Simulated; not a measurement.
Relaxed sheet of SnCl₂ (a trial structure of the 1H type):

```
Sn Cl
1.0
     4.03390    0.00000    0.00000
    -2.01695    3.49346    0.00000
     0.00000    0.00000   32.00000
Sn Cl
1 2
Cartesian
  0.0000 0.0000 16.0000
  0.0000 2.3290 17.7079
  0.0000 2.3290 14.2921
```

Level of theory: DFT PBE+D3(BJ), scalar-relativistic, plane waves, PAW. Cutoff 420 eV; k points 6×6×1 on the computed 3-atom cell (Γ-centred); Gaussian smearing, width 0.02 eV; no spin polarisation. No periodic images along c.

Atoms relax at each strain; stress is positive in compression. Unstrained: gap 2.75 eV, thickness 3.416 Å.

(1) Which strain in the plane gives ΔE (meV/cell) = 42.7, σxx (N/m) = 1.26, σyy (N/m) = 1.26?

An atom lies near a switch of its D3 coefficient C6 between reference coordination numbers, so the dispersion energy changes steeply there and can make or shift the minimum.

Results:

(1) Biaxial strain of -4 %. Stress that grows in proportion gives ΔE = ½σεA, with A = 14.09 Å² unstrained and both stresses added, so ε is about -3.8 %; positive stress means squeezing. The gap is then 2.35 eV.

Wall times with 3 atoms in the input, where recorded: PBE+D3(BJ) cell relaxation, 21 s; PBE+D3(BJ) relaxation (5 runs), 24 to 34 s each. They ran on one thread (processor not recorded). Each time covers all that its run computed. The program was a development build.
